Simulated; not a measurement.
Structure: AlIn₃N₄ as one 8-atom ordering (Pm) on the wurtzite lattice, at its r2SCAN minimum. It is monoclinic, Pm (No. 6); conventional cell a = 5.552 Å, b = 3.417 Å, c = 5.969 Å, β = 90.2°, 14.15 Å³ an atom. Al is surrounded by 4 N at 1.89–1.99 Å; In is surrounded by 4 N at 2.15–2.22 Å; In is surrounded by 4 N at 2.12–2.20 Å; In is surrounded by 4 N at 2.12–2.16 Å; N is surrounded by 1 Al at 1.89 Å and 3 In at 2.14 Å; N is surrounded by 4 In at 2.12–2.15 Å; N is surrounded by 2 Al at 1.99 Å and 2 In at 2.20–2.22 Å; N is surrounded by 1 Al at 1.91 Å and 3 In at 2.16 Å.

```
Al In N
1.0
     5.55176    0.00000   -0.01099
     0.00000    3.41725    0.00000
    -0.01164    0.00000    5.96859
Al In N
1 3 4
Direct
  0.00033 0.00000 0.66476
  0.00289 0.50000 0.16480
  0.50147 0.50000 0.82493
  0.50110 0.00000 0.34334
  0.66075 0.00000 0.66960
  0.61565 0.50000 0.16387
  0.10556 0.50000 0.80533
  0.11226 0.00000 0.36337
```

The questions ask for values computed with an electronic-structure code on this geometry. Non-magnetic throughout. Whether this structure exists isn't addressed.

Question: What gap does PBE give, and where are the band edges?

Answer: With PBE the gap is 0.41 eV and direct, at Γ.

Question: What does PBE+SOC give for the gap (6×8×4 mesh)?

Answer: The PBE+SOC gap is direct at Γ: 0.41 eV. The gap differs by 0.00 eV from PBE's.

Question: Estimate the gap with HSE06 on 4×4×4.

Answer: The HSE06 gap is direct at Γ: 1.42 eV. The gap differs by +1.01 eV from PBE's.

Question: What does PBE0 give for the gap (4×4×4 mesh)?

Answer: PBE0 gives a direct gap of 2.08 eV at Γ. The gap differs by +1.67 eV from PBE's.

Only the levels marked +SOC include spin-orbit coupling.

The meshes of the hybrids are coarse, so their gaps aren't converged to the digits shown.

Timing: 6 timed runs behind this (inputs of 8 atoms) took 6.4 to 77 s of wall time each (median 30 s), on 4 threads of Intel Xeon 6975P-C (Granite Rapids). For example: PBE band structure, 6.4 s; PBE relaxation, 24 s; r2SCAN relaxation, 25 s; HSE06 single point, 75 s; PBE0 single point, 77 s. Launch command: `dft run input.yaml --threads 4 --pin off --max-ram 6451MiB --backend cpu --events-out ev --progress --plain --runs-dir out`. The times give a sense of scale, and aren't a controlled comparison. The hosts were shared with other jobs. The program was a development build.
